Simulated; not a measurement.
## SnO at a changed volume: O-17 NMR of the central transition

Cell: a structure deposited in the COD, relaxed with PBE at fixed cell and then changed (volume scaled by 0.98, ions relaxed).

```
Sn O
1.0
     2.48322   -2.84080    0.00000
     2.48322    2.84080    0.00000
     0.00000    0.00000   11.04537
Sn O
4 4
Direct
  0.00000 0.00000 0.98721
  0.00000 0.00000 0.48721
  0.49988 0.50012 0.26979
  0.50012 0.49988 0.76979
  0.00000 0.49997 0.37850
  0.00000 0.50003 0.87850
  0.50003 0.00000 0.37850
  0.49997 0.00000 0.87850
```

Atoms are numbered from 1 in the order listed; like atoms form one site, named after its first atom.

Computed with an electronic-structure code: DFT, PBE, plane waves and PAW, scalar-relativistic, 420 eV cutoff, Γ-centred 8×8×3 k-points, Fermi–Dirac smearing 0.02 eV.

O-17 has I = 5/2 and Q = -25.58 mb (Pyykkö 2018); at 35.2 T its Larmor frequency is ν₀ = 203.3 MHz. Only the quadrupole interaction is simulated: positions count from each site's isotropic chemical shift, and J coupling is left out, as are shift anisotropy and dipolar coupling, which fast spinning averages.

Q: Give C_Q, η, the quadrupolar product P_Q = |C_Q|(1 + η²/3)^½, the second-order isotropic shift and the breadth of the pattern (fast magic-angle spinning) for each O site.

A: 

```tsv
site	first shell	C_Q (MHz)	η	P_Q (MHz)	δ_QIS (ppm)	breadth (kHz)
O	4 Sn at 2.24 Å	3.24	0.30	3.29	-1.57	0.734
```

δ_QIS = −(ν_Q²/30ν₀²)[I(I+1) − 3/4](1 + η²/3) × 10⁶ ppm with ν_Q = 3|C_Q|/[2I(2I−1)]; it falls as 1/B₀² in ppm, and the breadth as 1/B₀ in kHz.

Without spin–orbit coupling (the program notes it for Sn) the gradients can shift by some per cent, and by up to a factor of two, as the program warns. The database positions were far from equilibrium, so the relaxed structure may not be the compound's real one.

The relaxation (4 steps) took 50 s of wall time (49 s of CPU time) and 0.59 GiB at its peak, on 1 thread of Intel Xeon 6975P-C (Granite Rapids) (x86_64; 16 cores open to the job, memory cap 3.0 GiB, no GPU), a shared host with a load of 0.6 a core.
